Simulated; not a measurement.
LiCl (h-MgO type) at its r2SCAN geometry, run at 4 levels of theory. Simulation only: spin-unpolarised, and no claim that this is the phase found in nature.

The r2SCAN input:
```yaml
crystal:
  lattice:
    - [4.1618736597, 0.0, 0.0]
    - [-2.0809368298, 3.6042883166, 0.0]
    - [0.0, 0.0, 5.2325457839]
  atoms:
    - { symbol: Li, position: [0.3333333333, 0.6666666667, 0.25] }
    - { symbol: Li, position: [0.6666666667, 0.3333333333, 0.75] }
    - { symbol: Cl, position: [0.6666666667, 0.3333333333, 0.25] }
    - { symbol: Cl, position: [0.3333333333, 0.6666666667, 0.75] }
kpoints:
  mp_grid: { grid: [12, 12, 6] }
  band_path:
    path:
      - [0.0, 0.0, 0.0]
      - [0.5, 0.0, 0.0]
      - [0.3333333333, 0.3333333333, 0.0]
      - [0.0, 0.0, 0.5]
      - [0.5, 0.0, 0.5]
      - [0.3333333333, 0.3333333333, 0.5]
    npoints: 1
hamiltonian:
  xc: r2scan
scf:
  occupations: { method: fixed }
  n_extra_bands: 5
output:
  forces: true
  stress: true
  eigenvalues: true
```

Main results, then, where recorded, the levels near the gap in eV from the Fermi energy (columns number the bands from 0), one row a point of the path (Γ, M, K, A, L, H):
```
Crystal: 4 atoms, lattice volume = 78.491 Å³
Symmetry: 24 space group operations
Space group: P63/mmc (ITA 194)
```
```
Basis set: ecut = 500 eV, 1981 PW (Γ)
k-points: 76 of 864
SCF converged after 6 iterations
Free energy (F): -2585.511886 eV
Fermi energy:    0.237982 eV
--- Stress (GPa, compression-positive) ---
        0.002700       0.000000       0.000000
        0.000000       0.002700       0.000000
        0.000000       0.000000       0.017901
  P = ⅓ Tr σ = 0.0078 GPa (0.078 kbar)
```
```tsv
band_7	band_8	band_9	band_10	band_11	band_12
-0.627	-0.627	0.000	6.297	8.671	9.485
-1.442	-1.001	-0.667	7.816	9.291	9.438
-1.441	-1.441	-1.011	8.812	8.839	10.684
-1.026	-1.026	-1.026	8.230	8.230	9.497
-1.352	-0.508	-0.508	7.848	7.848	9.987
-1.915	-0.232	-0.232	8.974	8.974	9.281
```

r2SCAN gives a direct gap of 6.30 eV at Γ.

Q: Another run on the same cell gave
```
Basis set: ecut = 500 eV, 1981 PW (Γ)
k-points: 21 of 144
hybrid outer 1: dexx = +6.078e-5 eV, tail = 1.68e-7 eV
hybrid outer 2: dexx = +2.069e-9 eV, tail = 6.21e-9 eV, Δε = 1.37e-4 eV
hybrid SCF converged: 2 outer / 7 inner (+2 warm-up)
Free energy (F): -2585.384869 eV
Fermi energy:    -0.241668 eV
--- Stress (GPa, compression-positive) ---
       -0.112900       0.000000       0.000000
        0.000000      -0.112900       0.000000
        0.000000       0.000000      -0.087668
  P = ⅓ Tr σ = -0.1045 GPa (-1.045 kbar)
```
```tsv
band_7	band_8	band_9	band_10	band_11	band_12
-0.643	-0.643	0.000	6.982	9.418	10.252
-1.489	-1.033	-0.686	8.538	10.035	10.177
-1.488	-1.488	-1.041	9.538	9.565	11.475
-1.056	-1.056	-1.056	8.947	8.947	10.266
-1.393	-0.521	-0.521	8.565	8.565	10.762
-1.972	-0.237	-0.237	9.722	9.722	10.012
```
Which level of theory and mesh gave it?

A: It is r2SCANh, judged by the exchange loop and the size of the gap (a near hybrid could fit too), on 6×6×4; the blocks that differ from the first input, but for the band path:
```yaml
kpoints:
  mp_grid: { grid: [6, 6, 4] }
hamiltonian:
  xc: r2scanh
```
r2SCANh gives a direct gap of 6.98 eV at Γ. The mean stress, -0.1 GPa, is small, and the program warns that its thresholds are loose for a hybrid's stress.

HSE06. Against the first input these blocks differ (the band path and keys that only write files left aside):
```yaml
kpoints:
  mp_grid: { grid: [6, 6, 4] }
hamiltonian:
  xc: hse06
```

```
Basis set: ecut = 420 eV, 1535 PW (Γ)
k-points: 21 of 144
Exchange kernel: α = 0.2500, screened, ω = 0.2079 Å⁻¹, Wigner–Seitz truncation, v(0) = 1046.5302 eV·Å³, q-mesh 6×6×4
hybrid outer 1: dexx = +2.529e-3 eV, tail = 9.07e-6 eV
hybrid outer 2: dexx = +2.809e-7 eV, tail = 2.71e-8 eV, Δε = 1.54e-3 eV
hybrid SCF converged: 2 outer / 8 inner (+2 warm-up)
Free energy (F): -2577.382658 eV
Fermi energy:    -0.328442 eV
--- Stress (GPa, compression-positive) ---
        0.078049       0.000000       0.000000
        0.000000       0.078049       0.000000
        0.000000       0.000000       0.184362
  P = ⅓ Tr σ = 0.1135 GPa (1.135 kbar)
```
```tsv
band_7	band_8	band_9	band_10	band_11	band_12
-0.648	-0.648	0.000	6.946	9.368	10.198
-1.519	-1.055	-0.698	8.576	9.909	10.218
-1.524	-1.524	-1.058	9.599	9.657	11.364
-1.075	-1.075	-1.075	8.939	8.939	10.215
-1.421	-0.523	-0.523	8.547	8.547	10.681
-2.002	-0.236	-0.236	9.586	9.586	10.084
```

With HSE06 the gap is 6.95 eV and direct, at Γ. The mean stress, +0.1 GPa, is small, and the program warns that its thresholds are loose for a hybrid's stress.

Q: Another run on the same cell gave
```
Basis set: ecut = 420 eV, 1535 PW (Γ)
k-points: 21 of 144
hybrid outer 1: dexx = +1.253e-2 eV, tail = 4.48e-5 eV
hybrid outer 2: dexx = +1.018e-6 eV, tail = 3.91e-8 eV, Δε = 2.59e-3 eV
hybrid SCF converged: 2 outer / 11 inner (+2 warm-up)
Free energy (F): -2579.107725 eV
Fermi energy:    -1.478722 eV
--- Stress (GPa, compression-positive) ---
       -0.265404       0.000000       0.000000
        0.000000      -0.265404       0.000000
        0.000000       0.000000      -0.196736
  P = ⅓ Tr σ = -0.2425 GPa (-2.425 kbar)
```
```tsv
band_7	band_8	band_9	band_10	band_11	band_12
-0.678	-0.678	0.000	8.803	11.322	12.187
-1.601	-1.110	-0.732	10.467	11.888	12.133
-1.604	-1.604	-1.110	11.480	11.548	13.408
-1.128	-1.128	-1.128	10.846	10.846	12.204
-1.491	-0.546	-0.546	10.445	10.445	12.687
-2.100	-0.247	-0.247	11.562	11.562	11.987
```
Which level of theory and mesh gave it?

A: It is DDH-PBE0, judged by the exchange loop and the size of the gap (a near hybrid could fit too), on 6×6×4; the blocks that differ from the first input, but for the band path:
```yaml
crystal:
  host: atoms
kpoints:
  mp_grid: { grid: [6, 6, 4] }
hamiltonian:
  xc:
    exchange: pbe
    correlation: pbe
    exx: { coeff: inverse_dielectric }
```
With DDH-PBE0 the gap is 8.80 eV and direct, at Γ. The mean stress, -0.2 GPa, is small, and the program warns that its thresholds are loose for a hybrid's stress.

The hybrids run on coarser meshes, which limits their stresses and small splittings of levels.

Totals of different functionals can't be compared.

The meshes of the hybrids are coarse, so their gaps aren't converged to the digits shown.

Time and hardware: 8 timed runs behind this (inputs of 4 atoms) took 5.9 s to 2.1 min of wall time each (median 28 s), on 2 threads (processor not recorded). For example: PBE band structure, 5.9 s; r2SCAN single point, 8.9 s; r2SCAN relaxation, 11 s; PBE relaxation, 27 s; r2SCANh single point, 2.1 min; HSE06 single point, 2.1 min. This isn't a like-for-like benchmark. The program was a development build.
